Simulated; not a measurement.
# CuO (Pm-3m): further runs, part 2 of 3

**3. Relaxation of cell and atoms, PBEsol**

File input.yaml:

```yaml
crystal:
  lattice:
    - [2.55255061, 0.0, 0.0]
    - [0.0, 2.55255061, 0.0]
    - [0.0, 0.0, 2.55255061]
  atoms:
    - { symbol: Cu, position: [0.0, 0.0, 0.0] }
    - { symbol: O, position: [0.5, 0.5, 0.5] }
kpoints:
  mp_grid: { grid: [8, 8, 8] }
scf:
  occupations: { method: fermi_dirac, width: 0.05 }
hamiltonian:
  xc: pbesol
  pseudopotentials: { kind: all_electron, lapw: { basis_error: 0.002 } }
output:
  forces: true
  stress: true
relax:
  f_tol: 0.005
  max_steps: 60
  cell: {}
```

Potentials or basis: all-electron LAPW, scalar-relativistic.

The run is started by

```
> dft run input.yaml --threads 1 --pin off --max-ram 3072MiB --backend cpu --events-out ev --progress --plain --runs-dir out
```

What it wrote:

```text
Warning: RAYON_NUM_THREADS=1 ignored (pool sized by the plan → 1); use --threads N
The last accepted step is kept in <dir> (removed where the run ends without a failure and the disk answers)
LAPW: plane waves up to 9.316 Å⁻¹, error target 2.0e-3 eV per atom; small_component_spin mean_spin; O in spheres of 0.967 Å, 8 of its electrons in bands, Dirac shells []; Cu in spheres of 1.177 Å, 19 of its electrons in bands, Dirac shells [] (how accurate: hamiltonian.pseudopotentials.lapw.basis_error, Limitations)
Engine: dft, x86_64-unknown-linux-gnu
Pseudopotentials: kind: all_electron
Pseudopotential: Cu, LAPW, valence charge 19, lapw/all_electron/scalar/gaussian/Cu, Koelling and Harmon's equation, gaussian nucleus
Pseudopotential: O, LAPW, valence charge 8, lapw/all_electron/scalar/gaussian/O, Koelling and Harmon's equation, gaussian nucleus
Functional definition: PBEsol
  exchange = pbesol_x
  correlation = pbesol_c
Crystal: 2 atoms, lattice volume = 16.631 Å³
Basis set: ecut = 330.65832865105006 eV, 251 PW (Γ), exchange–correlation at level 2
Bands: 18, of which v1, the nominal top of the filled ones, is band 14 counted from 1 (13 counted from 0)
Symmetry: 48 space group operations
Space group: Pm-3m (ITA 221), of the structure as read, at distance tolerance 2.6e-5 Å
k-points: 35 of 512
Non-local potential: Cu, projectors of the file, none
Non-local potential: O, projectors of the file, none
Initial density: superposition of atomic densities (chi_scale 0.1, normalization cell, long waves kept (reshape's long-wave potential 0.00 eV rms))
Initial wavefunctions: plane waves of lowest kinetic energy (no species holds an atomic orbital)
Functional: x = pbesol(κ = 0.804, μ = 0.12345679012345678), c = pbesol(β = 0.046)
iter 1 solved again at ethr=1.90e-2 eV; its pass at ethr=1.00e-1 eV (dr2=5.13e0 eV) is discarded
SCF iter   1: F=—  HF=-47040.046793 eV  |F-HF|=—  |Δ(HF+E_count)|=         —  Δρ=1.58e-1  dr2=5.13e0  ethr=1.90e-2  ⟨swp⟩=2.0  Hψ=4357  notcnv=0
preconditioner: auto → none  [metal: Δε(μ)=0.015 eV  Ē_g=15.362 eV  σ=0.050 eV  W_gap=0.08  n_scr=6 (ndim 8)  ℏωp=37.5 eV  f_vac=0.000  D(μ)=5.44/eV (n_scr^D=122)  sad-step TF]
SCF iter   2: F=—  HF=-47041.484945 eV  |F-HF|=—  |Δ(HF+E_count)|=    1.44e0  Δρ=1.01e-1  dr2=1.75e0  ethr=1.90e-2  ⟨swp⟩=2.7  Hψ=1886  notcnv=0
iter 3 solved again at ethr=1.07e-4 eV; its pass at ethr=6.49e-3 eV (dr2=2.89e-2 eV) is discarded
SCF iter   3: F=—  HF=-47037.388840 eV  |F-HF|=—  |Δ(HF+E_count)|=    4.10e0  Δρ=1.76e-2  dr2=2.90e-2  ethr=1.07e-4  ⟨swp⟩=2.2  Hψ=3251  notcnv=0
SCF iter   4: F=—  HF=-47037.157317 eV  |F-HF|=—  |Δ(HF+E_count)|=   2.32e-1  Δρ=1.71e-2  dr2=6.34e-2  ethr=1.07e-4  ⟨swp⟩=3.0  Hψ=1992  notcnv=0
SCF iter   5: F=—  HF=-47037.144999 eV  |F-HF|=—  |Δ(HF+E_count)|=   1.23e-2  Δρ=7.68e-3  dr2=1.19e-2  ethr=1.07e-4  ⟨swp⟩=2.0  Hψ=1891  notcnv=0
SCF iter   6: F=—  HF=-47037.140378 eV  |F-HF|=—  |Δ(HF+E_count)|=   4.62e-3  Δρ=3.57e-3  dr2=2.58e-3  ethr=4.42e-5  ⟨swp⟩=2.0  Hψ=1750  notcnv=0
SCF iter   7: F=—  HF=-47037.139032 eV  |F-HF|=—  |Δ(HF+E_count)|=   1.35e-3  Δρ=5.54e-4  dr2=6.21e-5  ethr=9.54e-6  ⟨swp⟩=2.0  Hψ=1750  notcnv=0
SCF iter   8: F=—  HF=-47037.139001 eV  |F-HF|=—  |Δ(HF+E_count)|=   3.15e-5  Δρ=7.32e-5  dr2=1.09e-6  ethr=2.30e-7  ⟨swp⟩=2.0  Hψ=1750  notcnv=0
SCF iter   9: F=-47037.138999 eV  HF=-47037.138999 eV  |F-HF|=3.44e-8  |Δ(HF+E_count)|=   1.57e-6  Δρ=8.38e-6  dr2=1.45e-8  ethr=4.05e-9  ⟨swp⟩=2.0  Hψ=1750  notcnv=0
SCF 1 converged in 9 iterations: F = -47037.138999 eV  dr2 = 1.45e-8
relax step   1: F+E_penalty+E_count = -47037.13899937 eV  Δ(F+E_penalty+E_count) = +0.000e0 eV  max|allowed force component| = 2.668e-31 eV/Å  Δτ_max = 0.0000 Å  P = +9.605 GPa  Ω = 16.631 Å³  (9 SCF iters, accepted)
Crystal: 2 atoms, lattice volume = 16.965 Å³
Basis set: ecut = 326.3100730182251 eV, 251 PW (Γ), exchange–correlation at level 2
Initial density: handed on by an earlier stage of this run
Initial wavefunctions: those handed on with the density
iter 1 solved again at ethr=8.45e-8 eV; its pass at ethr=1.00e-1 eV (dr2=2.28e-5 eV) is discarded
[... 10 lines left out ...]
Basis set: ecut = 321.72946327324206 eV, 251 PW (Γ), exchange–correlation at level 2
iter 1 solved again at ethr=8.18e-8 eV; its pass at ethr=1.00e-1 eV (dr2=2.21e-5 eV) is discarded
SCF iter   1: F=—  HF=-47037.159983 eV  |F-HF|=—  |Δ(HF+E_count)|=         —  Δρ=5.08e-4  dr2=2.24e-5  ethr=8.18e-8  ⟨swp⟩=4.7  Hψ=3790  notcnv=0
preconditioner: auto → none  [metal: Δε(μ)=0.038 eV  Ē_g=15.247 eV  σ=0.050 eV  W_gap=0.19  n_scr=6 (ndim 8)  ℏωp=36.8 eV  f_vac=0.000  D(μ)=2.61/eV (n_scr^D=32)]
SCF iter   2: F=—  HF=-47037.159936 eV  |F-HF|=—  |Δ(HF+E_count)|=   4.75e-5  Δρ=2.61e-4  dr2=1.02e-5  ethr=8.18e-8  ⟨swp⟩=3.0  Hψ=1904  notcnv=0
SCF iter   3: F=—  HF=-47037.159914 eV  |F-HF|=—  |Δ(HF+E_count)|=   2.14e-5  Δρ=3.85e-4  dr2=3.43e-5  ethr=3.78e-8  ⟨swp⟩=2.9  Hψ=1837  notcnv=0
[... 8 lines left out ...]
iter 1 solved again at ethr=4.39e-10 eV; its pass at ethr=1.00e-1 eV (dr2=1.19e-7 eV) is discarded
SCF iter   1: F=—  HF=-47037.159932 eV  |F-HF|=—  |Δ(HF+E_count)|=         —  Δρ=4.13e-5  dr2=1.48e-7  ethr=4.39e-10  ⟨swp⟩=5.4  Hψ=3809  notcnv=0
preconditioner: auto → none  [metal: Δε(μ)=0.038 eV  Ē_g=15.235 eV  σ=0.050 eV  W_gap=0.19  n_scr=6 (ndim 8)  ℏωp=36.7 eV  f_vac=0.000  D(μ)=2.62/eV (n_scr^D=32)]
SCF iter   2: F=—  HF=-47037.159930 eV  |F-HF|=—  |Δ(HF+E_count)|=   1.35e-6  Δρ=2.42e-5  dr2=9.19e-8  ethr=4.39e-10  ⟨swp⟩=3.0  Hψ=1939  notcnv=0
SCF iter   3: F=—  HF=-47037.159930 eV  |F-HF|=—  |Δ(HF+E_count)|=   1.32e-7  Δρ=3.20e-5  dr2=2.38e-7  ethr=3.40e-10  ⟨swp⟩=2.9  Hψ=1809  notcnv=0
SCF iter   4: F=-47037.159930 eV  HF=-47037.159930 eV  |F-HF|=5.80e-8  |Δ(HF+E_count)|=   1.11e-7  Δρ=1.15e-5  dr2=2.75e-8  ethr=3.40e-10  ⟨swp⟩=2.0  Hψ=1750  notcnv=0
SCF 4 converged in 4 iterations: F = -47037.159930 eV  dr2 = 2.75e-8
relax step   4: F+E_penalty+E_count = -47037.15992999 eV  Δ(F+E_penalty+E_count) = -3.389e-5 eV  max|allowed force component| = 6.471e-32 eV/Å  Δτ_max = 0.0000 Å  P = -0.001 GPa  Ω = 17.359 Å³  (4 SCF iters, accepted)
iter 1 solved again at ethr=1.01e-10 eV; its pass at ethr=1.00e-1 eV (dr2=2.73e-8 eV) is discarded
SCF iter   1: F=—  HF=-47037.159929 eV  |F-HF|=—  |Δ(HF+E_count)|=         —  Δρ=1.15e-5  dr2=2.73e-8  ethr=1.01e-10  ⟨swp⟩=2.9  Hψ=2890  notcnv=0
preconditioner: auto → none  [metal: Δε(μ)=0.038 eV  Ē_g=15.236 eV  σ=0.050 eV  W_gap=0.19  n_scr=6 (ndim 8)  ℏωp=36.7 eV  f_vac=0.000  D(μ)=2.62/eV (n_scr^D=32)]
SCF iter   2: F=—  HF=-47037.159928 eV  |F-HF|=—  |Δ(HF+E_count)|=   9.92e-7  Δρ=1.83e-5  dr2=6.54e-8  ethr=1.01e-10  ⟨swp⟩=3.0  Hψ=1817  notcnv=0
iter 3 solved again at ethr=9.16e-12 eV; its pass at ethr=1.01e-10 eV (dr2=2.47e-9 eV) is discarded
SCF iter   3: F=-47037.159928 eV  HF=-47037.159928 eV  |F-HF|=2.49e-9  |Δ(HF+E_count)|=   3.94e-8  Δρ=3.78e-6  dr2=2.47e-9  ethr=9.16e-12  ⟨swp⟩=2.0  Hψ=3010  notcnv=0
SCF 5 converged in 3 iterations: F = -47037.159928 eV  dr2 = 2.47e-9
relax step   5: F+E_penalty+E_count = -47037.15992812 eV  Δ(F+E_penalty+E_count) = +1.873e-6 eV  max|allowed force component| = 8.834e-32 eV/Å  Δτ_max = 0.0000 Å  P = +0.000 GPa  Ω = 17.359 Å³  stress off target by 4.34e-4 GPa  SCF on the basis re-selected at this cell (its energy is not comparable with the rows above)  (3 SCF iters)
basis re-selected at this cell: Δ(F+E_penalty+E_count) = +1.873e-6 eV, ΔP = +0.001 GPa vs the last step (what re-selecting the basis moved, after the strain that the cell walked since its last selection, with what the two solves' SCF thresholds leave and, on support functions, any second-order correction that the steps lacked; it is no measure of the basis error at this ecutwfc). This SCF's stress stands 4.34e-4 GPa from its target on what of the cell is left free (relax.cell.stress_tol is 5.00e-2 GPa) and its largest allowed force component is 8.83e-32 eV/Å (relax.f_tol is 5.00e-3 eV/Å): within both
SCF converged after 3 iterations
Free energy (F): -47037.159928 eV
Harris-Foulkes:  -47037.159928 eV  (|F-HF|=2.49e-9)
Internal energy: -47037.138044 eV  (E = F + TS)
E sigma→0 (E₀):  -47037.148986 eV
Entropy (-TS):   -0.021884 eV (-10.942 meV/atom)
Fermi energy:    14.477350 eV
--- Per-component energies (eV) ---
  E_band       = -1338.594653
  E_kinetic    = 47801.075985
  E_xc         = -2027.916808
  E_electrostatic = -92810.297220  (all electrons and nuclei)
  E_smearing   = -0.021884  (= −TS)
  E_closure    = 0.000000  (closes the sum)
  E_atoms      = -47027.579434  (free atoms, spherical and without spin; not in F)
  Σ components = -47037.159928   (vs F -47037.159928, Δ=0.00e0)
  Basis errors (estimates in eV, not in F): energy 5.8e-4 per atom: plane waves 5.2e-4 (2.8e-4 summed), levels above the bands 3.4e-120, relativity 4.7e-8, radial functions 6.1e-5, core shells 1.6e-10; eigenvalues (radial functions only) 1.3e-6; not estimated: angular momenta, meshes, grids; target (lapw.basis_error) 2.0e-3; muffin-tin radii O 0.981 Å, Cu 1.194 Å
--- Forces (eV/Å), atoms counted from 1 ---
  atom   1  Cu    -0.00000000    -0.00000000     0.00000000
  atom   2  O      0.00000000    -0.00000000    -0.00000000
  max |Σ_I F_I| component: 1.52e-31 eV/Å
--- Stress (GPa, compression-positive) ---
        0.000434       0.000000      -0.000000
        0.000000       0.000434      -0.000000
       -0.000000      -0.000000       0.000434
  P = ⅓ Tr σ = 0.0004 GPa (0.004 kbar)
--- Relaxed structure (4 steps of the walk, 4 accepted, 1 SCFs on fresh bases) ---
  F+E_penalty+E_count = -47037.15992812 eV   max|allowed force component| = 8.834e-32 eV/Å   (the final SCF, on the basis selected at the relaxed cell)
  cell:  # Å, volume = 17.3587 Å³
    - [2.5892418508030133, 2.6280919032784154e-34, 9.228414316855505e-35]
    - [3.912045199536573e-34, 2.5892418508030133, 1.6049416203226965e-35]
    - [-1.6450651608307639e-34, 1.6049416203226965e-35, 2.5892418508030133]
  atoms:
    - { symbol: Cu, position: [1.1437077052418177e-47, 3.929749752153878e-37, 2.1444519473284084e-48] }
    - { symbol: O, position: [0.5, 0.5, 0.5] }
```

Run time: 33 s. Hardware: 1 thread of Intel Xeon at 2.50GHz (Skylake/Cascade Lake), shared host; peak memory 0.3 GiB.

Results:

```yaml
Free_energy: -47037.1599 eV
Relaxed_volume: 8.68 Å³/atom
Relaxed_cell: a = 2.589 Å, b = 2.589 Å, c = 2.589 Å, α = 90.00°, β = 90.00°, γ = 90.00°
Space_group_after_relaxing_to_0.05_Å: Pm-3m (No. 221)
Energy_gained_by_relaxing: 10.5 meV/atom
Ionic_steps: 5
Pressure_after_relaxing: 0.0 GPa
```

Step by step:
```csv
step,energy change (eV),largest force (eV/Å),volume (Å³)
1,0.0000,0.0000,16.63
2,-0.0150,0.0000,16.96
3,-0.0209,0.0000,17.33
4,-0.0209,0.0000,17.36
5,-0.0209,0.0000,17.36
```

Final structure:
```xyz
2
Lattice="2.5892 0.0000 0.0000 0.0000 2.5892 0.0000 0.0000 0.0000 2.5892" Properties=species:S:1:pos:R:3 pbc="T T T"
Cu    0.0000    0.0000    0.0000
O     1.2946    1.2946    1.2946
```

Caveat: the k mesh is thin for a metal, which can move the energy by tens of meV per atom; the run has no spin polarisation.

**4. Relaxation of cell and atoms, LDA**

Changes to input.yaml since step 3:

```diff
@@ -13,3 +13,3 @@
 hamiltonian:
-  xc: pbesol
+  xc: lda
   pseudopotentials: { kind: all_electron, lapw: { basis_error: 0.002 } }
```

Potentials or basis: all-electron LAPW, scalar-relativistic.

The run is started by

```
> dft run input.yaml --threads 1 --pin off --max-ram 3072MiB --backend cpu --events-out ev --progress --plain --runs-dir out
```

What it wrote:

```text
Warning: RAYON_NUM_THREADS=1 ignored (pool sized by the plan → 1); use --threads N
[... 1 set-up line as earlier in the session ...]
LAPW: plane waves up to 9.315 Å⁻¹, error target 2.0e-3 eV per atom; small_component_spin mean_spin; O in spheres of 0.967 Å, 8 of its electrons in bands, Dirac shells []; Cu in spheres of 1.178 Å, 19 of its electrons in bands, Dirac shells [] (how accurate: hamiltonian.pseudopotentials.lapw.basis_error, Limitations)
[... 4 set-up lines as earlier in the session ...]
Functional definition: SPW92
  exchange = slater_x
  correlation = pw_c
Crystal: 2 atoms, lattice volume = 16.631 Å³
Basis set: ecut = 330.59535095222736 eV, 251 PW (Γ), exchange–correlation at level 2
Bands: 18, of which v1, the nominal top of the filled ones, is band 14 counted from 1 (13 counted from 0)
[... 2 set-up lines as earlier in the session ...]
[... 62 lines left out ...]
  E_smearing   = -0.020546  (= −TS)
  E_closure    = 0.000000  (closes the sum)
  E_atoms      = -46988.138357  (free atoms, spherical and without spin; not in F)
  Σ components = -46998.657800   (vs F -46998.657800, Δ=0.00e0)
  Basis errors (estimates in eV, not in F): energy 5.4e-4 per atom: plane waves 5.0e-4 (2.7e-4 summed), levels above the bands 1.7e-123, relativity 3.7e-9, radial functions 4.0e-5, core shells 2.5e-10; eigenvalues (radial functions only) 1.4e-6; not estimated: angular momenta, meshes, grids; target (lapw.basis_error) 2.0e-3; muffin-tin radii O 0.968 Å, Cu 1.179 Å
--- Forces (eV/Å), atoms counted from 1 ---
  atom   1  Cu    -0.00000000     0.00000000     0.00000000
  atom   2  O      0.00000000     0.00000000     0.00000000
  max |Σ_I F_I| component: 2.50e-30 eV/Å
--- Stress (GPa, compression-positive) ---
        0.005285      -0.000000       0.000000
       -0.000000       0.005285       0.000000
        0.000000       0.000000       0.005285
  P = ⅓ Tr σ = 0.0053 GPa (0.053 kbar)
--- Relaxed structure (3 steps of the walk, 3 accepted, 1 SCFs on fresh bases) ---
  F+E_penalty+E_count = -46998.65779990 eV   max|allowed force component| = 1.381e-30 eV/Å   (the final SCF, on the basis selected at the relaxed cell)
  cell:  # Å, volume = 16.7089 Å³
    - [2.556519502433052, 2.407412430484045e-35, 1.6049416203226965e-35]
    - [8.024708101613482e-36, 2.556519502433052, -1.2037062152420221e-35]
    - [8.024708101613482e-36, -1.2037062152420221e-35, 2.556519502433052]
  atoms:
    - { symbol: Cu, position: [-6.140234030635059e-39, 7.368280785295224e-38, 2.1444519473284088e-48] }
    - { symbol: O, position: [0.5000000000000001, 0.5000000000000001, 0.5000000000000001] }
```

Wall time 24 s (1 thread of Intel Xeon at 2.50GHz (Skylake/Cascade Lake), shared host); peak memory 0.3 GiB.

What came out:

```yaml
Free_energy: -46998.6578 eV
Relaxed_volume: 8.35 Å³/atom
Relaxed_cell: a = 2.557 Å, b = 2.557 Å, c = 2.557 Å, α = 90.00°, β = 90.00°, γ = 90.00°
Space_group_after_relaxing_to_0.05_Å: Pm-3m (No. 221)
Energy_gained_by_relaxing: 0.1 meV/atom
Ionic_steps: 4
Pressure_after_relaxing: 0.0 GPa
```

Step by step:
```csv
step,energy change (eV),largest force (eV/Å),volume (Å³)
1,0.0000,0.0000,16.63
2,-0.0002,0.0000,16.67
3,-0.0003,0.0000,16.71
4,-0.0003,0.0000,16.71
```

Final structure:
```
Cu O
1.0
     2.55652    0.00000    0.00000
     0.00000    2.55652    0.00000
     0.00000    0.00000    2.55652
Cu O
1 1
Direct
  0.00000 0.00000 0.00000
  0.50000 0.50000 0.50000
```

Caveat: the k mesh is thin for a metal, which can move the energy by tens of meV per atom; the run has no spin polarisation.

[end of part 2 of 3]
